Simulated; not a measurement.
**Two states of Na2Ti2Sb2O**

```yaml
crystal:
  lattice:
    - [4.27716, 0.00000, 0.00000]
    - [-0.17531, 4.24838, 0.00000]
    - [0.00000, 0.00000, 22.87380]
  atoms:
    - { symbol: Sb, position: [0.22766, 0.25101, 0.41529] }
    - { symbol: Sb, position: [0.19392, 0.27384, 0.58767] }
    - { symbol: Na, position: [0.67410, 0.79650, 0.62840] }
    - { symbol: Na, position: [0.71320, 0.75259, 0.37160] }
    - { symbol: Ti, position: [0.68652, 0.29516, 0.50738] }
    - { symbol: Ti, position: [0.22733, 0.80898, 0.49920] }
    - { symbol: O, position: [0.68419, 0.77050, 0.50711] }
```

The numbers come from plane-wave PAW DFT: PBE, with U_eff = 4.47 eV on Ti d (all-electron-ortho-atomic projectors), dipole correction along c, 420 eV, 4×4×1 (shifted by 0.5, 0.5, 0 steps) k points, fermi-dirac occupations (width 0.1 eV). Nothing was relaxed.

State A: Ti5 up, Ti6 up (collinear spin). State B: Ti5 up, Ti6 down (collinear spin).

Question: Which state is lower, and how do they differ?

Answer: State B is lower by 2.0 meV an atom at zero smearing; in free energy at this smearing B lies +1.0 meV an atom from A. So small a gap isn't resolved on this mesh where a state is a metal.

```
state  free energy (meV/atom)  largest moment in a small sphere (μB)  net moment (μB/cell)  gap on mesh (eV)  pressure (GPa)  largest force (eV/Å)
    A                     0.0                                   0.83                  2.08              0.11             1.4                  2.12
    B                     1.0                                   0.73                  0.00              0.77             1.4                  1.84
```

Origin: a slab in vacuum, so it need not be a known compound. Caveats: the exchange-correlation potential is rough where the density is thin; the k mesh is coarse if the cell is a metal; atoms or cell far from equilibrium; the gap is not wide against the smearing; stress is the mean over slab and vacuum; an odd or shifted mesh can miss the band edges, so this level's true gap may be smaller; no spin-orbit coupling, which can shift this gap by tenths of an eV.

Timing: of two timed runs behind this (inputs of 7 atoms), the shorter took 87 s of wall time and the longer 2.6 min, on one thread (processor not recorded). The program was a development build.
